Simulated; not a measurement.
Computed with DFT PBE, scalar-relativistic, plane waves, PAW. Cutoff 420 eV, Γ-centred meshes of about 0.25 Å⁻¹ or finer for metals and 0.3 Å⁻¹ for insulators (2π included), Gaussian smearing. No spin polarisation.

These are static total energies at zero pressure.

Two forms of Zn₄O were relaxed alike.

A. Space group Cmmm (No. 65), orthorhombic, a = 6.892 Å, b = 7.117 Å, c = 2.883 Å. Zn on a site of symmetry m2m is surrounded by 1 O at 2.17 Å, 7 Zn at 2.70–2.88 Å and 4 Zn at 3.07 Å; around Zn on a site of symmetry 2mm lie 2 O at 2.18 Å, 4 Zn at 2.70 Å, 2 Zn at 2.88 Å and 4 Zn at 3.07 Å; around O lie 6 Zn at 2.17–2.18 Å.

B. Space group P31m (No. 157), trigonal, a = 4.590 Å, c = 5.343 Å. Around Zn on a site of symmetry m lie 1 O at 2.10 Å and 7 Zn at 2.59–2.77 Å; Zn on a site of symmetry 3m has 1 O at 1.87 Å and 3 Zn at 2.65 Å; O has 1 Zn at 1.87 Å and 3 Zn at 2.10 Å.

**Question.** Which would you expect to be lower, and how large is the difference?

**Answer.** A is lower, by 7 meV/atom. A has space group Cmmm (No. 65), 14.1 Å³/atom and no gap on its mesh; B has space group P31m (No. 157), 19.5 Å³/atom and no gap. Counting Zn atoms around O (those within 1.25 times the shortest such distance or 1.15 times the sum of covalent radii, 1.27 where that leaves under three; a plus sign parts nearer from farther groups), A has O 6 and B has O 1+3. The denser one is the lower, and pressure would at first widen the difference. Both come from trial cells of a structure search, whose lowest cell (P3m1, 14.5 Å³/atom) lies 134 meV/atom below the lower of the two.

For metals, differences of a few meV/atom aren't resolved. Trial moments fell under 0.15 μB along the way in Cmmm and P31m; another start might hold them. Cells relaxed within their symmetry can be saddle points. Some candidate types were left out of the draw beforehand, so a known form may be missing.

Wall-clock times with 5 atoms in the input, where recorded: PBE single point (4 runs), 9.7 to 16 s each; PBE cell relaxation (3 runs), 69 s to 5.2 min each. They ran on one thread of Intel Xeon 6975P-C (Granite Rapids). Launch command: `dft run input.yaml --threads 1 --pin off --max-ram 2560MiB --backend cpu --events-out ev --progress --plain --runs-dir out`. Each time covers all that its run computed. The hosts were shared, so the times are rough. The program was a development build.
